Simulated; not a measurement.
**ZrOs (CsCl type): a single-point run**

The task is a single-point run on ZrOs (CsCl type). The structure is shown as the input types it.

Method: DFT PBEsol, scalar-relativistic, plane waves, PAW.

2 further runs of the same task are left out: 2 that didn't finish.

### Step 1. The starting structure

The structure is cubic, space group Pm-3m (No. 221). The conventional cell has a = 3.246 Å, b = 3.246 Å, c = 3.246 Å, α = 90.00°, β = 90.00°, γ = 90.00°. Zr (site symmetry m-3m) is surrounded by 8 Os at 2.81 Å. Around Os (site symmetry m-3m) lie 8 Zr at 2.81 Å.

Structure file:

```
CELL_PARAMETERS angstrom
3.24613 0.00000 0.00000
0.00000 3.24613 0.00000
0.00000 0.00000 3.24613
ATOMIC_POSITIONS crystal
Zr 0.00000 0.00000 0.00000
Os 0.50000 0.50000 0.50000
```

### Step 2. Running it

input.yaml reads:

```yaml
crystal:
  lattice:
    - [3.2461279246, 0.0, 0.0]
    - [0.0, 3.2461279246, 0.0]
    - [0.0, 0.0, 3.2461279246]
  atoms:
    - { symbol: Zr, position: [0.0, 0.0, 0.0] }
    - { symbol: Os, position: [0.5, 0.5, 0.5] }
basis:
  ecutwfc: 420
  ecutrho_ratio: 4
kpoints:
  mp_grid: { grid: [10, 10, 10] }
hamiltonian:
  xc: pbesol
scf:
  occupations: { method: methfessel_paxton, width: 2.0 }
  max_iter: 75
output:
  forces: true
  stress: true
```

Command:

```console
$ dft run input.yaml --threads 4 --pin off --max-ram 4096MiB --backend cpu --events-out ev --progress --plain --runs-dir out
```

Q: Will this input give a usable result? If not, why, and what should change?

The run converged and reported no error. Convergence says nothing about whether the input makes sense.

In the input, scf.occupations.method is methfessel_paxton; scf.occupations.width is 2.0. A smearing this wide moves electrons out of filled levels into empty ones.

To check: set scf.occupations.method to gaussian and scf.occupations.width to 0.05.

Two timed runs behind this (inputs of 2 atoms) took 1.2 s of wall time each, on 4 threads of Arm Neoverse N1. Of these: PBEsol single point, 1.2 s. The hosts were shared, so the times are rough. The program was a development build.
